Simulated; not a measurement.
## Two runs on CuCl₂

The cell is built from the fluorite type as a first guess.

First run: DFT, PBE, PAW with the program's default frozen-core files, scalar-relativistic.

Command: `dft run input.yaml --threads 1 --pin off --max-ram 3072MiB --backend cpu --events-out ev --progress --plain --runs-dir out` The run took 24 s on 1 thread of Intel(R) Xeon(R) Platinum 8488C (Sapphire Rapids), on a shared host.

```yaml
crystal:
  lattice:
    - [0.0, 2.5869530838, 2.5869530838]
    - [2.5869530838, 0.0, 2.5869530838]
    - [2.5869530838, 2.5869530838, 0.0]
  atoms:
    - { symbol: Cu, position: [0.0, 0.0, 0.0] }
    - { symbol: Cl, position: [0.25, 0.25, 0.25] }
    - { symbol: Cl, position: [0.75, 0.75, 0.75] }
kpoints:
  mp_grid: { grid: [11, 11, 11] }
scf:
  occupations: { method: fermi_dirac, width: 0.03 }
hamiltonian:
  xc: pbe
  pseudopotentials: { kind: paw }
output:
  forces: true
  stress: true
  write_density: true
  write_potential: true
  elf: true
  volumetric_format: npy
relax:
  f_tol: 0.005
  max_steps: 80
  cell: {}
```

Result: converged; relaxed volume 19.695 Å³/atom; 81 SCF iterations in all.

The input is then changed:

```diff
@@ -12,4 +12,5 @@
 scf:
   occupations: { method: fermi_dirac, width: 0.03 }
+  mixing: { algorithm: broyden, beta: 0.5, ndim: 2 }
 hamiltonian:
   xc: pbe
@@ -18,11 +19,10 @@
   forces: true
   stress: true
-  write_density: true
-  write_potential: true
-  elf: true
-  volumetric_format: npy
 relax:
-  f_tol: 0.005
+  f_tol: 0.001
   max_steps: 80
   cell: {}
+  max_displacement: 0.5
+basis:
+  ecutwfc: "800 eV"
```

**Question.** What does the second run give?

**Answer.** It converged; energy at zero smearing -1.4 meV/atom from the first run; relaxed volume 19.686 Å³/atom; 62 SCF iterations in all.

The results part of its log:

```
basis re-selected at this cell: Δ(F+E_penalty+E_count) = -2.602e-4 eV, ΔP = +0.001 GPa vs the last step (what re-selecting the basis moved, of the pressure what is left beyond the Pulay correction that the steps carried, after the strain that the cell walked since its last selection, with what the two solves' SCF thresholds leave and, on support functions, any second-order correction that the steps lacked; it is no measure of the basis error at this ecutwfc). The dense FFT grid was sized anew with the basis: this SCF ran on 45×45×45 points, the steps before it on 36×36×36, so part of this shift can come from that change (see relax.cell in the input reference). This SCF's stress stands 2.74e-3 GPa from its target on what of the cell is left free (relax.cell.stress_tol is 5.00e-2 GPa) and its largest allowed force component is 5.24e-17 eV/Å (relax.f_tol is 1.00e-3 eV/Å): within both
SCF converged after 9 iterations
Stability not checked: this state was not tested for a lower state beside it, because the mixer in use, unlike msr1, does not test its closes by its own steps (another_mixer; see scf.mixing.algorithm and scf.lower_state_search)
Free energy (F): -8784.254934 eV
Harris-Foulkes:  -8784.254934 eV  (|F-HF|=2.89e-10)
Internal energy: -8784.240016 eV  (E = F + TS)
E sigma→0 (E₀):  -8784.247475 eV
Entropy (-TS):   -0.014918 eV (-4.973 meV/atom)
Fermi energy:    5.553172 eV
--- Per-component energies (eV) ---
  E_band       = -550.013182
  E_kinetic    = 617.939801
  E_local      = -6189.157004  (includes V_loc(G=0)·N_el)
  E_nonlocal   = 461.253713
  E_hartree    = 2689.979555
  E_xc         = -299.533861
  E_vxc        = -353.902079  (∫ρ·V_xc dr)
  E_paw        = -2992.426861  (= ΣΔE_a)
  E_vpaw       = -466.106518  (= ΣTr[D̂ρ^β])
  E_aug_tail   = 0.000084  (compensation charges beyond the density's cutoff)
  E_ewald      = -3072.295443
  E_smearing   = -0.014918  (= −TS)
  E_closure    = 0.000000  (closes the sum)
  Σ components = -8784.254934   (vs F -8784.254934, Δ=0.00e0)
--- Forces (eV/Å), atoms counted from 1 ---
  atom   1  Cu     0.00000000    -0.00000000    -0.00000000
  atom   2  Cl     0.00000000     0.00000000     0.00000000
  atom   3  Cl    -0.00000000    -0.00000000    -0.00000000
  max |Σ_I F_I| component: 3.70e-17 eV/Å
--- Stress (GPa, compression-positive) ---
       -0.002737       0.000000       0.000000
       -0.000000      -0.002737       0.000000
        0.000000       0.000000      -0.002737
  P = ⅓ Tr σ = -0.0027 GPa (-0.027 kbar)
--- Relaxed structure (6 steps of the walk, 6 accepted, 1 SCFs on fresh bases) ---
  F+E_penalty+E_count = -8784.25493388 eV   max|allowed force component| = 5.243e-17 eV/Å   (the final SCF, on the basis selected at the relaxed cell)
  cell:  # Å, volume = 59.0581 Å³
    - [-8.47105761325686e-34, 3.0908869286964107, 3.0908869286964107]
    - [3.0908869286964107, -1.9744550541790987e-34, 3.0908869286964107]
    - [3.0908869286964107, 3.0908869286964107, -5.987062138652317e-34]
  atoms:
    - { symbol: Cu, position: [1.2924967200258608e-36, -3.567290947271374e-35, 1.550996064031033e-36] }
    - { symbol: Cl, position: [0.25, 0.25, 0.25] }
    - { symbol: Cl, position: [0.7500000000000001, 0.7500000000000001, 0.7500000000000001] }
```
